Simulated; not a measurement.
Ca2B: from a trial structure to a relaxed crystal

These are results of DFT PBE, scalar-relativistic, plane waves, PAW, not measurements. Cutoff 420 eV, Γ-centred k mesh, Gaussian smearing, no spin polarisation in the final step.

Ca2B was placed on the sites of a reported Hg2Rh cell (P4/mmm, No. 123), with B in place of Rh, Ca in place of Hg, at a guessed volume.

```yaml
crystal:
  lattice:
    - [4.54403, 0.00000, 0.00000]
    - [0.00000, 4.54403, 0.00000]
    - [0.00000, 0.00000, 2.99341]
  atoms:
    - { symbol: Ca, position: [0.00000, 0.50000, 0.50000] }
    - { symbol: Ca, position: [0.50000, 0.00000, 0.50000] }
    - { symbol: B, position: [0.00000, 0.00000, 0.00000] }
```

Cell and atoms relax at zero pressure; the relaxation can't lower the symmetry of the start. After a coarse first stage the cell is made exact in the group found at 0.06 Å.

The zero of energy is the elements' standard structures at the same level; no fitted shifts are applied.

What does it relax into?

It keeps P4/mmm (No. 123). Conventional cell: a = 4.736 Å, c = 3.222 Å. Around Ca lie 4 B at 2.86 Å and 6 Ca at 3.22–3.35 Å; around B lie 8 Ca at 2.86 Å and 2 B at 3.22 Å.

```cif
data_structure
_symmetry_space_group_name_H-M 'P4/mmm'
_symmetry_Int_Tables_number 123
_cell_length_a 4.7360
_cell_length_b 4.7360
_cell_length_c 3.2222
_cell_angle_alpha 90.000
_cell_angle_beta 90.000
_cell_angle_gamma 90.000
_cell_volume 72.27
loop_
_atom_site_label
_atom_site_type_symbol
_atom_site_symmetry_multiplicity
_atom_site_Wyckoff_symbol
_atom_site_fract_x
_atom_site_fract_y
_atom_site_fract_z
_atom_site_occupancy
Ca1 Ca 2 e 0.00000 0.50000 0.50000 1
B1 B 1 a 0.00000 0.00000 0.00000 1
```

What are its volume, energy, density and gap?

The volume per atom is 24.09 Å³. The density is 2.09 g/cm³ and the energy over the elements is 0.45 eV/atom. The gap on the 10×10×14 mesh is 0 eV (a metal).

The final run used a 10×10×14 mesh on its 3-atom cell and 0.10 eV smearing. For metals, differences of a few meV/atom aren't resolved. Symmetry constrained the relaxation, so the result can be a saddle point.

Cost: 3 runs of about 0.59 core-minutes in all, on Intel Xeon Platinum 8488C (Sapphire Rapids) (shared hosts).